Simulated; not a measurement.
Molecular dynamics on a 1×1×1 supercell (4 atoms) of InBi₂B (ordering on zincblende), relaxed with r2SCAN. Forces come from PBE: a Langevin thermostat at fixed volume, 200 K, steps of 1 fs. Classical nuclei, no spin polarisation; a few dozen steps show the first response, not equilibrium. The structure comes from a prototype and may be hypothetical.

```yaml
crystal:
  lattice:
    - [2.1345902575, 1.2324062598, 7.4173014321]
    - [-2.1345902575, 1.2324062598, 7.4173014321]
    - [0.0, -2.4648125195, 7.4173014321]
  atoms:
    - { symbol: B, position: [0.9989194206, -0.0010805794, -0.0010805794] }
    - { symbol: In, position: [0.4951355303, 0.4951355303, 0.4951355303] }
    - { symbol: Bi, position: [0.3637880814, 0.3637880814, 0.3637880814] }
    - { symbol: Bi, position: [0.8921569676, 0.8921569676, 0.8921569676] }
kpoints:
  mp_grid: { grid: [4, 4, 4] }
hamiltonian:
  xc: pbe
scf:
  occupations: { method: fermi_dirac, width: 0.02 }
md:
  ensemble: nvt_langevin
  temperature: 200
  timestep: 1.0
  n_steps: 40
  initial_velocities: maxwell_boltzmann
  seed: 3153
```

Run as `dft run input.yaml --threads 4 --pin off --max-ram 3686MiB --backend cpu --events-out ev --progress --plain --runs-dir out`.

Task: It ran on 4 threads of Arm Neoverse N1 (shared host). About how long did it take, and how much host memory at the peak?

Result: About 2.3 min, with a peak of 0.5 GiB.

Task: How do temperature and energy develop?

Result: The temperature starts at 150 K, is lowest at step 20 (64 K, 20 fs) and ends at 133 K. The thermostat hasn't had time to restore it. The atoms start on their lattice sites with kinetic energy alone, so much of it first passes into potential energy. The first value is 3/4 of the setting, since velocities are drawn without the motion of the centre of mass and T is counted over all atoms. By the last step the atoms have moved 0.05 Å in the root mean square, the drift of the whole cell taken out, 0.06 Å at most.
```tsv
step	t (fs)	T (K)	free energy F from step 0 (meV/atom)	kinetic energy (meV/atom)	largest force (eV/Å)
0	0	150	0.0	19.4	0.27
1	1	199	-0.3	25.7	0.26
2	2	226	-0.3	29.2	0.28
3	3	243	-0.2	31.4	0.31
4	4	236	0.2	30.5	0.33
5	5	207	0.7	26.8	0.36
6	6	218	1.5	28.2	0.38
7	7	222	2.6	28.7	0.41
8	8	215	3.9	27.8	0.47
9	9	197	5.4	25.4	0.54
10	10	180	7.0	23.3	0.62
11	11	184	8.9	23.8	0.69
12	12	166	10.9	21.5	0.76
13	13	164	12.9	21.1	0.83
14	14	139	15.0	18.0	0.89
15	15	105	16.9	13.5	0.95
16	16	102	18.5	13.1	0.99
17	17	75	19.6	9.7	1.01
18	18	69	20.3	8.9	1.03
19	19	69	20.9	9.0	1.05
20	20	64	21.1	8.3	1.05
21	21	70	21.0	9.1	1.05
22	22	85	20.6	11.0	1.04
23	23	92	20.2	11.9	1.02
24	24	88	19.6	11.4	1.01
25	25	85	18.8	11.0	0.98
26	26	74	18.0	9.5	0.96
27	27	89	17.2	11.4	0.93
28	28	85	16.1	11.0	0.89
29	29	109	14.8	14.1	0.85
30	30	106	13.4	13.7	0.80
31	31	138	12.0	17.8	0.75
32	32	121	10.6	15.7	0.69
33	33	122	9.4	15.8	0.64
34	34	128	8.2	16.6	0.59
35	35	109	7.3	14.0	0.56
36	36	137	6.4	17.7	0.55
37	37	129	5.5	16.7	0.54
38	38	126	4.8	16.2	0.53
39	39	142	4.0	18.4	0.51
40	40	133	3.4	17.2	0.51
```

Positions (Å) and forces (eV/Å) at step 40:
```
B    2.099   1.161   7.412     0.107   0.307   0.057
In  -0.012  -0.021  10.973     0.225   0.089   0.196
Bi  -0.014  -0.003   8.099    -0.088  -0.288  -0.406
Bi   0.032  -0.002  19.865    -0.244  -0.108   0.153
```

Where bands overlap the cell is a metal at that level, and these k meshes limit energies, forces and stress. Overlaps of a few tenths of an eV in semilocal functionals can be an artefact that a hybrid or GW lifts.
